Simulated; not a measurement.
Si₂C₃: rattling a relaxed structure

It was reached by relaxing an invented guess, and it needn't be the stable form of this composition.

Theory: DFT PBE, scalar-relativistic, plane waves, PAW. Cutoff 420 eV; k points 12×12×12 on the computed 10-atom cell (Γ-centred); Gaussian smearing, width 0.02 eV; no spin polarisation.

The cell below (10 atoms, space group R3m (No. 160)) is relaxed within its symmetry.

```cif
data_structure
_symmetry_space_group_name_H-M 'P 1'
_symmetry_Int_Tables_number 1
_cell_length_a 12.3893
_cell_length_b 12.3893
_cell_length_c 12.3893
_cell_angle_alpha 13.957
_cell_angle_beta 13.957
_cell_angle_gamma 13.957
_cell_volume 96.29
loop_
_atom_site_label
_atom_site_type_symbol
_atom_site_fract_x
_atom_site_fract_y
_atom_site_fract_z
_atom_site_occupancy
Si1 Si 0.39668 0.39668 0.39668 1
Si2 Si 0.79906 0.79906 0.79906 1
Si3 Si 0.60376 0.60376 0.60376 1
Si4 Si 0.20150 0.20150 0.20150 1
C1 C 0.00306 0.00306 0.00306 1
C2 C 0.04494 0.04494 0.04494 1
C3 C 0.44786 0.44786 0.44786 1
C4 C 0.25275 0.25275 0.25275 1
C5 C 0.85028 0.85028 0.85028 1
C6 C 0.65510 0.65510 0.65510 1
```

For the test it was strained at random (σ = 1.5 % a component), the atoms were moved at random (σ = 0.05 Å), and all was relaxed again on a coarse 6×6×6 mesh (in the run’s order of axes) with 0.10 eV smearing, with no symmetry imposed.

Task: Is the structure stable against such a distortion?

Result: It returns, within 1 meV/atom of the unmoved cell on that mesh and with the same symmetry when read at 0.1 Å. No instability shows in this cell; modes of other wave vectors, which need another repeat, aren't tested.

Wall times with 10 atoms in the input, where recorded: PBE single point, 8.6 s; PBE cell relaxation (2 runs), 4.5 to 4.7 min each. They ran on one thread of Arm Neoverse V2. Launch command: `dft run input.yaml --threads 1 --pin off --max-ram 2560MiB --backend cpu --events-out ev --progress --plain --runs-dir out`. The times give a sense of scale, and aren't a controlled comparison. The hosts were shared, and the program was a development build.
